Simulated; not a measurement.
input.yaml

```yaml
crystal:
  lattice:
    - [2.6913402029, 0.0, 0.0]
    - [-1.3456701014, 2.3307689859, 0.0]
    - [0.0, 0.0, 5.0580293959]
  atoms:
    - { symbol: Zn, position: [0.3333333333, 0.6666666667, 0.25] }
    - { symbol: Zn, position: [0.6666666667, 0.3333333333, 0.75] }
hamiltonian:
  xc: rpbe
  pseudopotentials:
    kind: paw
    paw:
      Zn: "pseudopotentials/Zn.paw"
basis:
  ecutwfc: 420
  fft_grid_basis: typed
kpoints:
  mp_grid: { grid: [22, 22, 10], shift: [0, 0, 0] }
magnetization:
  spin_polarized: false
scf:
  occupations: { method: fermi_dirac, width: 0.1 }
```

Output

```
Engine: dft, aarch64-unknown-linux-gnu
Pseudopotentials: kind: paw
Pseudopotential: Zn, paw, valence charge 12, recommended cutoff 420 eV (normal) 
Functional definition: RPBE
  parameter kappa = 0.804
  parameter beta = 0.06672455060314922
  exchange = rpbe_x(kappa = kappa, mu = beta*pi^2/3)
  correlation = pbe_c(beta = beta)
Crystal: 2 atoms, lattice volume = 31.728 Å³
Basis set: ecut = 420 eV, 647 PW (Γ)
Bands: 16, of which v1, the nominal top of the filled ones, is band 12 counted from 1 (11 counted from 0)
Symmetry: 24 space group operations
Space group: P63/mmc (ITA 194), of the structure as read, at distance tolerance 3.2e-5 Å
k-points: 312 of 4840
Non-local potential: Zn, projectors of the file, l = 0: 2, l = 1: 2, l = 2: 3, l = 3: 1
PAW form: soft (Blöchl's): semilocal exchange-correlation on the pseudo side does not see the compensation charge
PAW frozen core: Zn, regenerated for the run's functional, and the local potential with it (the file was generated under x = pbe(κ = 0.804, μ = 0.2195149727645171), c = pbe(β = 0.06672455060314922))
PAW one-centre angular grid: Zn, 590 points (default); XC on 64 Gauss nodes
Initial density: superposition of atomic densities (neutral atoms: chi_scale 0, normalization atom), corrected by the library's trained network
Initial wavefunctions: pseudopotential atomic-orbital guess
Functional: x = rpbe, c = pbe(β = 0.06672455060314922)
SCF iter   1: F=—  HF=-6648.889776 eV  |F-HF|=—  |Δ(HF+E_count)|=         —  Δρ=6.26e-3  dr2=5.49e-3  ethr=1.77e-3  ⟨swp⟩=5.1  Hψ=24725  notcnv=0
SCF iter   2: F=—  HF=-6648.888348 eV  |F-HF|=—  |Δ(HF+E_count)|=   1.43e-3  Δρ=1.83e-3  dr2=7.66e-4  ethr=2.29e-5  ⟨swp⟩=2.0  Hψ=11283  notcnv=0
SCF iter   3: F=—  HF=-6648.887735 eV  |F-HF|=—  |Δ(HF+E_count)|=   6.13e-4  Δρ=7.28e-4  dr2=9.14e-5  ethr=3.19e-6  ⟨swp⟩=2.0  Hψ=8553  notcnv=0
SCF iter   4: F=—  HF=-6648.887787 eV  |F-HF|=—  |Δ(HF+E_count)|=   5.18e-5  Δρ=3.15e-4  dr2=1.45e-5  ethr=3.81e-7  ⟨swp⟩=2.0  Hψ=8752  notcnv=0
iter 5 did not close the SCF: its close was put off for the readings that it lacked (scf_convergence_deferred on its scf_iter line)
SCF iter   5: F=-6648.887781 eV  HF=-6648.887781 eV  |F-HF|=4.02e-8  |Δ(HF+E_count)|=   5.90e-6  Δρ=1.62e-5  dr2=5.33e-8  ethr=6.06e-8  ⟨swp⟩=2.0  Hψ=8200  notcnv=0
SCF iter   6: F=-6648.887781 eV  HF=-6648.887781 eV  |F-HF|=1.73e-8  |Δ(HF+E_count)|=   1.90e-8  Δρ=9.64e-6  dr2=1.58e-8  ethr=2.22e-10  ⟨swp⟩=1.3  Hψ=15659  notcnv=0
SCF 1 converged in 6 iterations: F = -6648.887781 eV  dr2 = 1.58e-8
SCF converged after 6 iterations
Free energy (F): -6648.887781 eV
Harris-Foulkes:  -6648.887781 eV  (|F-HF|=1.73e-8)
Internal energy: -6648.873304 eV  (E = F + TS)
E sigma→0 (E₀):  -6648.880543 eV
Entropy (-TS):   -0.014477 eV (-7.238 meV/atom)
Fermi energy:    10.544185 eV
--- Per-component energies (eV) ---
  E_band       = 88.512795
  E_kinetic    = 260.705249
  E_local      = -3131.309729  (includes V_loc(G=0)·N_el)
  E_nonlocal   = 1221.467005
  E_hartree    = 1312.368857
  E_xc         = -275.441582
  E_vxc        = -103.322571  (∫ρ·V_xc dr)
  E_paw        = -3660.702981  (= ΣΔE_a)
  E_vpaw       = -783.773401  (= ΣTr[D̂ρ^β])
  E_aug_tail   = -0.000710  (compensation charges beyond the density's cutoff)
  E_ewald      = -2375.811424
  E_core_change = -0.147990  (= ΣΔE_core)
  E_smearing   = -0.014477  (= −TS)
  E_closure    = -0.000000  (closes the sum)
  Σ components = -6648.887781   (vs F -6648.887781, Δ=0.00e0)
```

Run time: the run behind this (2 atoms in its input) needed 3 s of wall time on 4 threads (processor not recorded). The program was a development build.
